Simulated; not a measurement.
The elements of this relaxed trial crystal are hidden behind letters.

```
lattice vectors (Å)
  -1.9707    9.8596    2.7876
   1.9707   -9.8596    2.7876
   1.9707    9.8596   -2.7876
fractional positions
X 0.8782 0.6282 0.2500
X 0.5247 0.3707 0.1540
X 0.7167 0.3707 0.3460
X 0.1218 0.3718 0.7500
X 0.4753 0.6293 0.8460
X 0.2833 0.6293 0.6540
Z 0.3283 0.3814 0.9469
Z 0.0655 0.6186 0.4469
Z 0.9345 0.3814 0.5531
Z 0.6717 0.6186 0.0531
```

All numbers below come from an electronic-structure code, DFT PBE, scalar-relativistic, plane waves, PAW. Plane waves to 420 eV, a 12×12×12 mesh through Γ for the 10-atom cell and 0.02 eV Gaussian smearing; no spin polarisation.

```
Space group                                  : Imma (No. 74)
Conventional cell                            : a = 3.941 Å, b = 19.719 Å, c = 5.575 Å
Volume per atom                              : 21.67 Å³
Density                                      : 3.52 g/cm³
Formation energy                             : +0.012 eV/atom
Gap on the 12×12×12 mesh of the 10-atom cell : 0.41 eV
```

Energies are uncorrected and count from the elements' standard states at the same level.

Question: X is a p-block element of period 3 and Z is a p-block element of period 4. Which elements are they?

Answer: X = Si, Z = Ge, so the formula is Si3Ge2. Density times volume gives a mean mass of 3.52 × 21.67/1.6605 = 45.9 u per atom, and this set has 45.9 u. Among the elements that the hints allow, noble gases aside, only these give it. Si on a site of symmetry mm2 has 4 Si at 2.38–2.39 Å; around Si on a site of symmetry m lie 3 Si at 2.38–2.39 Å and 1 Ge at 2.42 Å; around Ge lie 1 Si at 2.42 Å and 3 Ge at 2.46–2.48 Å.

Kohn–Sham gaps at this level usually fall short of measured ones. A structure relaxed within its symmetry needn't be a true minimum.

Of two of the runs behind this (PBE cell relaxation; inputs of 10 atoms), the shorter needed 62 s of wall time and the longer 14 min, on one thread of Arm Neoverse V2. Launch command: `dft run input.yaml --threads 1 --pin off --max-ram 2560MiB --backend cpu --events-out ev --progress --plain --runs-dir out`. The hosts were shared, so the times are rough. The program was a development build.
